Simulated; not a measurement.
**Formation energy of antiperovskite-structured La3InN**

The computed numbers are results of r²SCAN, scalar-relativistic (no spin polarisation) in a plane-wave PAW code at 500 eV, 6×6×6 k-mesh, Gaussian smearing of 0.05 eV. The datasets are the program's generated set soft_2.

The start was a prototype's sites filled with these elements; the Crystallography Open Database holds the compound in this structure.

It takes space group Pm-3m (No. 221, cubic). The conventional cell has a = 5.140 Å, b = 5.140 Å, c = 5.140 Å, α = 90.00°, β = 90.00°, γ = 90.00°. La (site symmetry 4/mmm) is surrounded by 2 N at 2.57 Å. In (site symmetry m-3m) is surrounded by 12 La at 3.63 Å. N (site symmetry m-3m) is surrounded by 6 La at 2.57 Å. (Neighbours are counted to 15 % beyond the shortest distance.)

The elements were computed in their standard states (gases as isolated molecules) with the same datasets, cutoff and functional. Absolute energies hang on the potentials; compare differences alone.

Energy of the relaxed cell (5 atoms, smearing extrapolated to zero): -24795.832 eV. Elements, in eV/atom: La -6264.678, In -5611.820, N -384.812.

Question: What is the formation energy?

Answer: [-24795.832 − (3 × -6264.678 + 1 × -5611.820 + 1 × -384.812)] / 5 = -1.03 eV/atom, or -100 kJ per mole of atoms.

The value is for 0 K, without zero-point energy and without any correction for the binding of gas molecules. The functional's error in the binding of N₂ enters directly. A negative value shows stability against the elements alone, not against other compounds or structures.

With 51 valence electrons in the calculation's cell and no magnetic order, the bands, two electrons each, can't all be full or empty: band theory demands a metal. (Only strong correlation, outside this picture, could make a Mott insulator of it.)

For elements this heavy, spin–orbit coupling would shift levels and gaps; it isn't included here. Spin polarisation wasn't tried.

The r2SCAN single point behind this (5 atoms in its input) took 23 s on 4 threads of Arm Neoverse V1, with a peak memory of 0.93 GiB. Command: `dft run input.yaml --threads 4 --pin off --max-ram 8192MiB --backend cpu --events-out ev --progress --plain --runs-dir out`. The host was shared with other jobs. The program was a development build.
